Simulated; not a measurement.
PdAu:

```
Pd Au
1.0
     0.00000    2.43460    2.43460
     2.43460    0.00000    2.43460
     2.43460    2.43460    0.00000
Pd Au
1 1
Direct
  0.00000 0.00000 0.00000
  0.50000 0.50000 0.50000
```

The cell was built by a generator and needn't be a form met in nature.

| Quantity | Value |
| --- | --- |
| Program | unnamed code |
| Task | relaxation of cell and atoms |
| Functional | HSE03 |
| Potentials or basis | built-in PAW |
| Cutoff | 420 eV (not typed: the program's choice for these potentials) |
| k mesh | 5 × 5 × 5 |
| Occupations | fermi-dirac, width 0.05 eV |
| Spin | no spin polarisation |

At the start: volume 14.43 Å³/atom.

Task: Where does the relaxation end?

Result: It ends after 8 steps and the volume is 18.95 Å³/atom (+31.3 %); space group Fm-3m (No. 225, to 0.05 Å).

Step by step:
```tsv
step	energy change (eV)	largest force (eV/Å)	volume (Å³)
1	0.0000	0.0000	28.86
2	-1.1661	0.0000	33.29
3	-1.3935	0.0000	35.91
4	-1.4312	0.0000	37.80
5	-1.4312	0.0000	37.76
6	-1.4443	0.0000	37.76
7	-1.4444	0.0000	37.90
8	-1.4444	0.0000	37.90
```

Final structure:
```
CELL_PARAMETERS angstrom
0.00000 2.66595 2.66595
2.66595 0.00000 2.66595
2.66595 2.66595 0.00000
ATOMIC_POSITIONS crystal
Pd 0.00000 0.00000 0.00000
Au 0.50000 0.50000 0.50000
```

Caveat: the k mesh is coarse (spacing up to 0.45 Å⁻¹), so the values aren't converged, least of all with exact exchange; the volume moved by over 15 %; the plane-wave basis is chosen anew once the cell has moved, so the energies of steps on either side of that aren't comparable; the PAW data sets come from PBE, with cores solved anew for the run's functional, which leaves a small shift of forces and pressure.

Cost: the HSE03 cell relaxation behind this (2 atoms in its input) took 92 s of wall time on one NVIDIA H100 GPU, with 2 threads of AMD EPYC 7R13 (Zen 3). The host was shared, and the program was a development build.
